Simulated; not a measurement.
input.yaml

```yaml
crystal:
  lattice:
    - [3.6880823409, 0.0, 0.0]
    - [-1.8440411704, 3.1939729984, 0.0]
    - [0.0, 0.0, 11.7824804956]
  atoms:
    - { symbol: "Y", position: [0.0, 0.0, 1.0] }
    - { symbol: "Y", position: [0.0, 1.0, 0.5] }
    - { symbol: "Y", position: [0.3333333333, 0.6666666667, 0.25] }
    - { symbol: "Y", position: [0.6666666667, 0.3333333333, 0.75] }
hamiltonian:
  xc: r2scan
  pseudopotentials:
    kind: paw
    paw:
      "Y": "pseudopotentials/Y.paw"
basis:
  ecutwfc: 500
  fft_grid_basis: typed
kpoints:
  mp_grid: { grid: [11, 11, 3], shift: [0, 0, 0] }
magnetization:
  spin_polarized: false
scf:
  occupations: { method: fermi_dirac, width: 0.1 }
  lower_state_search: "off"
output:
  stress: true
```

Terminal output

```
Engine: dft, x86_64-unknown-linux-gnu
Pseudopotentials: kind: paw
Pseudopotential: Y, paw, valence charge 11, recommended cutoff 500 eV (meta_gga) 
Functional definition: r2SCAN
  parameter k0 = 0.174
  parameter k1 = 0.065
  parameter a1 = 4.9479
  exchange = r2scan_x(k0 = k0, k1 = k1, a1 = a1)
  correlation = r2scan_c
Crystal: 4 atoms, lattice volume = 138.793 Å³
Basis set: ecut = 500 eV, 3559 PW (Γ), exchange–correlation on 108×108×360 points (64 copies of the dense FFT grid, shifted against one another)
Bands: 27, of which v1, the nominal top of the filled ones, is band 22 counted from 1 (21 counted from 0)
Symmetry: 24 space group operations
Space group: P63/mmc (ITA 194), of the structure as read, at distance tolerance 5.2e-5 Å
k-points: 32 of 363
Non-local potential: Y, projectors of the file, l = 0: 3, l = 1: 2, l = 2: 2, l = 3: 1
PAW form: soft (Blöchl's): semilocal exchange-correlation on the pseudo side does not see the compensation charge
PAW frozen core: Y, regenerated for the run's functional (the file was generated under x = pbe(κ = 0.804, μ = 0.2195149727645171), c = pbe(β = 0.06672455060314922))
PAW one-centre angular grid: Y, 590 points (default); XC on 160 Gauss nodes
Initial density: superposition of atomic densities (neutral atoms: chi_scale 0, normalization atom), corrected by the library's trained network
Initial wavefunctions: pseudopotential atomic-orbital guess
Functional: x = r2scan, c = r2scan; τ floored in thin density (d = 2e-4 eV/Å³)
SCF iter   1: F=-15438.815627 eV  HF=-15438.742596 eV  |F-HF|=7.30e-2  |Δ(HF+E_count)|=         —  Δρ=4.79e-3  dr2=2.61e-2  dr2_τ=5.78e-3  ethr=1.77e-3  ⟨swp⟩=5.1  Hψ=3411  notcnv=0
SCF iter   2: F=-15438.828085 eV  HF=-15438.827841 eV  |F-HF|=2.45e-4  |Δ(HF+E_count)|=   8.52e-2  Δρ=3.18e-3  dr2=1.33e-2  dr2_τ=3.18e-4  ethr=5.92e-5  ⟨swp⟩=2.1  Hψ=1993  notcnv=0
SCF iter   3: F=-15438.830918 eV  HF=-15438.830532 eV  |F-HF|=3.86e-4  |Δ(HF+E_count)|=   2.69e-3  Δρ=5.48e-4  dr2=2.26e-4  dr2_τ=8.36e-5  ethr=3.02e-5  ⟨swp⟩=2.0  Hψ=1558  notcnv=0
SCF iter   4: F=-15438.830966 eV  HF=-15438.830964 eV  |F-HF|=1.99e-6  |Δ(HF+E_count)|=   4.32e-4  Δρ=1.85e-4  dr2=5.73e-5  dr2_τ=7.93e-7  ethr=5.13e-7  ⟨swp⟩=2.0  Hψ=1591  notcnv=0
SCF iter   5: F=-15438.830972 eV  HF=-15438.830970 eV  |F-HF|=1.51e-6  |Δ(HF+E_count)|=   6.57e-6  Δρ=2.92e-5  dr2=1.17e-6  dr2_τ=1.20e-7  ethr=1.30e-7  ⟨swp⟩=2.5  Hψ=1556  notcnv=0
SCF iter   6: F=-15438.830972 eV  HF=-15438.830972 eV  |F-HF|=7.88e-8  |Δ(HF+E_count)|=   1.58e-6  Δρ=1.37e-5  dr2=3.90e-7  dr2_τ=1.20e-8  ethr=2.27e-10  ⟨swp⟩=4.5  Hψ=3081  notcnv=0
SCF iter   7: F=-15438.830972 eV  HF=-15438.830972 eV  |F-HF|=3.44e-9  |Δ(HF+E_count)|=   1.65e-7  Δρ=3.72e-6  dr2=3.06e-8  dr2_τ=1.79e-9  ethr=2.27e-10  ⟨swp⟩=2.1  Hψ=2841  notcnv=0
SCF 1 converged in 7 iterations: F = -15438.830972 eV  dr2 = 3.06e-8
SCF converged after 7 iterations
Free energy (F): -15438.830972 eV
Harris-Foulkes:  -15438.830972 eV  (|F-HF|=3.44e-9)
Internal energy: -15438.595973 eV  (E = F + TS)
E sigma→0 (E₀):  -15438.713473 eV
Entropy (-TS):   -0.234999 eV (-58.750 meV/atom)
Fermi energy:    8.791242 eV
--- Per-component energies (eV) ---
  E_band       = -550.260505
  E_kinetic    = 1211.960108
  E_local      = -2529.485262  (includes V_loc(G=0)·N_el)
  E_nonlocal   = 199.048393
  E_hartree    = 800.033794
  E_xc         = -667.601274
  E_vxc        = -882.040029  (∫ρ·V_xc dr)
  E_paw        = -11366.395509  (= ΣΔE_a)
  E_vpaw       = -198.165241  (= ΣTr[D̂ρ^β])
  E_aug_tail   = 0.000013  (compensation charges beyond the density's cutoff)
  E_vtau       = 48.354020  (kinetic-family band-sum trace: ∫τ·v_τ [+ j·A + Jᵃ·Aᵃ] dr)
  E_ewald      = -3085.540423
  E_core_change = -0.615814  (= ΣΔE_core)
  E_smearing   = -0.234999  (= −TS)
  E_closure    = 0.000000  (closes the sum)
  Σ components = -15438.830972   (vs F -15438.830972, Δ=0.00e0)
--- Stress (GPa, compression-positive) ---
       -1.368624      -0.000000       0.000000
       -0.000000      -1.368624       0.000000
        0.000000       0.000000      -1.382547
  P = ⅓ Tr σ = -1.3733 GPa (-13.733 kbar)
```

Launched by

```sh
dft run input.yaml --threads 1 --pin off --max-ram 3584MiB --backend cpu --events-out ev --progress --plain --runs-dir out
```

On 1 thread of Intel(R) Xeon(R) Platinum 8259CL CPU @ 2.50GHz (Skylake/Cascade Lake) (shared host) this took about 27 s of wall time and 27 s of CPU time.
